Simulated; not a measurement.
**Relaxing K3Se**

Theory: DFT PBE, scalar-relativistic, plane waves, PAW. Cutoff 420 eV, Γ-centred k mesh, Gaussian smearing, no spin polarisation in the final step.

K3Se was placed on the anti-ReO3 structure type (Pm-3m, No. 221), with Se in place of Re, K in place of O, at a guessed volume.

```
CELL_PARAMETERS angstrom
5.55988 0.00000 0.00000
0.00000 5.55988 0.00000
0.00000 0.00000 5.55988
ATOMIC_POSITIONS crystal
K 0.50000 0.00000 0.00000
K 0.00000 0.50000 0.00000
K 0.00000 0.00000 0.50000
Se 0.00000 0.00000 0.00000
```

Cell and atoms relax at zero pressure; the relaxation can't lower the symmetry of the start. After a coarse first stage the cell is made exact in the group found at 0.06 Å.

The zero of energy is the elements' standard structures at the same level; no fitted shifts are applied.

Task: Describe the relaxed structure.

Result: It keeps Pm-3m (No. 221). The result has the ReO3 structure. Conventional cell: a = 6.409 Å. K has 2 Se at 3.20 Å; around Se lie 6 K at 3.20 Å.

```cif
data_structure
_symmetry_space_group_name_H-M 'Pm-3m'
_symmetry_Int_Tables_number 221
_cell_length_a 6.4090
_cell_length_b 6.4090
_cell_length_c 6.4090
_cell_angle_alpha 90.000
_cell_angle_beta 90.000
_cell_angle_gamma 90.000
_cell_volume 263.25
loop_
_atom_site_label
_atom_site_type_symbol
_atom_site_symmetry_multiplicity
_atom_site_Wyckoff_symbol
_atom_site_fract_x
_atom_site_fract_y
_atom_site_fract_z
_atom_site_occupancy
K1 K 3 d 0.50000 0.00000 0.00000 1
Se1 Se 1 a 0.00000 0.00000 0.00000 1
```

Task: What are its volume, energy, density and gap?

Result: The volume per atom is 65.81 Å³, the density is 1.24 g/cm³ and the energy over the elements is -0.71 eV/atom. The gap on the 8×8×8 mesh is 0 eV (a metal).

The final run used a 8×8×8 mesh on its 4-atom cell and 0.10 eV smearing. The k mesh leaves about 4 meV/atom of noise in metals. A structure relaxed within its symmetry needn't be a true minimum.

Cost: 3 runs of about 1.1 core-minutes in all, on Intel Xeon Platinum 8375C (Ice Lake) (shared hosts).